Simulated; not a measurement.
# RbCl (rocksalt): gap against strain (biaxial in x and y, z held)

RbCl built on the rocksalt prototype, relaxed with r2SCAN, then strained (biaxial in x and y, z held; changes of length per length, axes as in the cell below) with the atoms relaxed again within the symmetry that is left. It is cubic, Fm-3m (No. 225); a = 6.612 Å in the conventional setting, 36.13 Å³ an atom. Around Rb lie 6 Cl at 3.31 Å; around Cl lie 6 Rb at 3.31 Å. The values are computed, spin-unpolarised, and not measurements.

```
Rb Cl
1.0
     0.00000    3.30581    3.30581
     3.30581    0.00000    3.30581
     3.30581    3.30581    0.00000
Rb Cl
1 1
Direct
  0.00000 0.00000 0.00000
  0.50000 0.50000 0.50000
```

Gaps are the least over each mesh (PBE 6×6×6, r2SCAN 6×6×6, HSE06 4×4×4 when unstrained) and the special points, which keep their unstrained names; stress is the change from the unstrained cell, compression positive.

```csv
strain (%),"gap, PBE (eV)","gap, r2SCAN (eV)","gap, HSE06 (eV)","edges, HSE06","in-plane stress, r2SCAN (GPa)","energy rise, r2SCAN (meV/atom)"
-5.31,5.267,5.866,6.584,Γ,+3.67,37.5
0.0,4.957,5.556,6.250,Γ,0.00,0.0
+1.98,4.821,5.418,6.105,Γ,-0.77,3.5
+3.29,4.736,5.333,6.015,Γ,-1.16,9.2
```

Between zero and the nearest strains the slope of the HSE06 gap against strain is -0.063 eV per percent for negative and -0.073 for positive strain.

The meshes of the hybrids are coarse, so their gaps aren't converged to the digits shown.

Wall time of the runs with 2 atoms in the input: PBE single point (4 runs), 0.84 to 3.1 s each; r2SCAN single point (4 runs), 1.9 to 7.7 s each; HSE06 single point (4 runs), 13 to 78 s each. They ran on 2 to 4 threads of AMD EPYC 7R13 (Zen 3) or Arm Neoverse N1 (where recorded). The times give a sense of scale, and aren't a controlled comparison. Some hosts were shared, so the times are rough. The program was a development build.
